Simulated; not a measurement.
# What a trial cell of Zr5N2 relaxes into

All numbers below come from DFT PBE, scalar-relativistic, plane waves, PAW. Cutoff 420 eV, Gaussian smearing, Γ-centred meshes. Cell and atoms relax first on a coarse mesh, the cell is then made exact in the group found at 0.06 to 0.08 Å, and last on a converged mesh; the steps can't lower the symmetry of their start. No spin polarisation.

This trial cell of Zr5N2 was written down by chemical analogy (P-3m1, No. 164). Its size is a guess.

```xyz
7
Lattice="3.1800 0.0000 0.0000 -1.5900 2.7540 0.0000 0.0000 0.0000 12.5000" Properties=species:S:1:pos:R:3 pbc="T T T"
Zr    0.0000    0.0000    0.0000
Zr    1.5900    0.9180   10.0000
Zr    0.0000    1.8360    2.5000
Zr    0.0000    1.8360    7.5000
Zr    1.5900    0.9180    5.0000
N     0.0000    1.8360   11.2500
N     1.5900    0.9180    1.2500
```

Energies over the elements count from the elements' standard structures at the same level (N₂ as a molecule), with no fitted energy shifts.

Q: What does it relax into?

A: The symmetry stays P-3m1 (No. 164). The volume per atom grows by 9.5 %, from 15.6 to 17.1 Å³. The shortest distance goes from 2.22 Å (Zr–N) to 2.28 Å (Zr–N). Conventional cell: a = 3.236 Å, c = 13.215 Å. Zr on a site of symmetry -3m has 6 N at 2.28 Å and 12 Zr at 3.23–3.24 Å; around Zr on a site of symmetry 3m lie 3 N at 2.29 Å and 12 Zr at 3.23–3.27 Å; Zr on a second site of symmetry 3m has 12 Zr at 3.18–3.27 Å; N has 6 Zr at 2.28–2.29 Å.

```
Zr N
1.0
     3.23572    0.00000    0.00000
    -1.61786    2.80222    0.00000
     0.00000    0.00000   13.21496
Zr N
5 2
Direct
  0.00000 0.00000 0.00000
  0.66667 0.33333 0.80033
  0.33333 0.66667 0.19967
  0.33333 0.66667 0.59720
  0.66667 0.33333 0.40280
  0.33333 0.66667 0.90076
  0.66667 0.33333 0.09924
```

Q: Give its energy and gap.

A: The energy over the elements is −0.98 eV/atom and the gap on the 12×12×4 mesh of the 7-atom cell is 0 eV (a metal).

The last run used Gaussian smearing of 0.10 eV. A structure relaxed within its symmetry needn't be a true minimum. Another cell of the same search, in P6_3/mmc, lies 27 meV/atom lower, so this cell isn't the stable form at this level.

Wall time of the runs, where recorded: PBE single point (7 atoms), 9.1 s; PBE cell relaxation (3 runs, 7 to 14 atoms), 15 s to 2.7 min each. They ran on one thread of Intel Xeon 6975P-C (Granite Rapids). Launch command: `dft run input.yaml --threads 1 --pin off --max-ram 2560MiB --backend cpu --events-out ev --progress --plain --runs-dir out`. This isn't a like-for-like benchmark. The hosts were shared with other jobs. The program was a development build.
